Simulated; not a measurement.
The guess for Li2O was made by a generator: 4-connected net, bridging atoms on its edges (P4_2/m, No. 84). Its size is a rough estimate.

```cif
data_structure
_symmetry_space_group_name_H-M 'P4_2/m'
_symmetry_Int_Tables_number 84
_cell_length_a 6.0747
_cell_length_b 6.0747
_cell_length_c 9.7205
_cell_angle_alpha 90.000
_cell_angle_beta 90.000
_cell_angle_gamma 90.000
_cell_volume 358.70
loop_
_atom_site_label
_atom_site_type_symbol
_atom_site_symmetry_multiplicity
_atom_site_Wyckoff_symbol
_atom_site_fract_x
_atom_site_fract_y
_atom_site_fract_z
_atom_site_occupancy
Li1 Li 8 k 0.82834 0.11841 0.37500 1
Li2 Li 2 c 0.50000 0.00000 0.50000 1
Li3 Li 2 b 0.50000 0.50000 0.50000 1
O1 O 2 e 0.00000 0.00000 0.25000 1
O2 O 4 j 0.65668 0.23682 0.50000 1
```

Theory: DFT PBE, scalar-relativistic, plane waves, PAW. Cutoff 420 eV, Gaussian smearing, Γ-centred meshes. Cell and atoms relax first on a coarse mesh and then on a converged one. In between, the cell is made exact in the group found at 0.06 Å. The steps can't lower the symmetry of their start. No spin polarisation.

A guess keeps its type if space group and coordination stay and the shape of the cell changes little (axis ratios within about 15 %, angles within 6°); the volume may change.

Question: Does this structure survive the relaxation?

Answer: It keeps its type. The symmetry stays P4_2/m (No. 84). The volume per atom shrinks by 3.4 %, from 19.9 to 19.2 Å³. The shortest distance goes from 1.72 Å (Li–O) to 1.78 Å (Li–O). The ratio c/a of the conventional cell changes by a factor of 1.09. Counting neighbours within 15 % of an atom's shortest distance, the start has Li 2, O 4 and the end Li 2, O 4.

Formation energies are uncorrected and refer to the elements' standard structures at the same level (O₂ as a molecule).

Question: At what energy does it end?

Answer: −1.580 eV/atom. Whether it is stable depends on the other phases of the system, which aren't compared here.

The last run used a 6×6×4 mesh (in the run's order of axes) for its 18-atom cell and Gaussian smearing of 0.02 eV. Symmetry constrained the relaxation, so the result can be a saddle point.

Wall times with 18 atoms in the input, where recorded: PBE single point, 14 s; PBE cell relaxation (2 runs), 1.8 to 3 min each. They ran on one thread of Intel Xeon Platinum 8259CL (Skylake/Cascade Lake). Launch command: `dft run input.yaml --threads 1 --pin off --max-ram 2560MiB --backend cpu --events-out ev --progress --plain --runs-dir out`. The times give a sense of scale, and aren't a controlled comparison. The hosts were shared, and the program was a development build.
